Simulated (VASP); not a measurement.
Crystal: TbS.

```
Tb S
1.0
     0.00000    2.75800    2.75800
     2.75800    0.00000    2.75800
     2.75800    2.75800    0.00000
Tb S
1 1
Direct
  0.50000 0.50000 0.50000
  0.00000 0.00000 0.00000
```

The cell comes from a database or a generator and needn't be the stable form of this composition.

Base run:

- Program: VASP 6.6.1
- Functional: LDA
- Potentials or basis: VASP PAW PBE potentials, release 64 (Tb, S)
- Cutoff: 520 eV
- k mesh: 6 × 6 × 6
- Occupations: gaussian, width 0.05 eV
- Spin: collinear spin, ferromagnetic start
- Starting moments: [6.0, 0.0] μB
- Hubbard terms: Tb f U = 6 eV

Its results: band gap on the k mesh none (metal or under the smearing width); pressure -3.8 GPa; net moment 6.03 μB per cell; site moments Tb +5.90; S -0.03 μB.

Q: The run is repeated on the same cell with these changes: spin from collinear spin, ferromagnetic start to collinear spin, zero start; moments at the start from [6.0, 0.0] to [0.0, 0.0]. What comes out?

A: Band gap on the k mesh none (metal or under the smearing width); pressure 4.7 GPa; net moment 3.24 μB per cell; site moments Tb +3.19; S -0.01 μB.

Caveats: the magnetic or orbital state may not be the lowest; the PAW data sets were made with another functional, which shifts forces and pressure a little; spin-orbit coupling is left out, which moves the levels of the heavy elements.

Cost: of two timed runs behind this (LDA+U single point; inputs of 2 atoms), the shorter needed 42 s of wall time and the longer 64 s, on one MPI rank of Intel Xeon 6975P-C (Granite Rapids). Launch command: `mpirun -np 1 vasp_std > vasp.out`. The hosts were shared with other jobs.
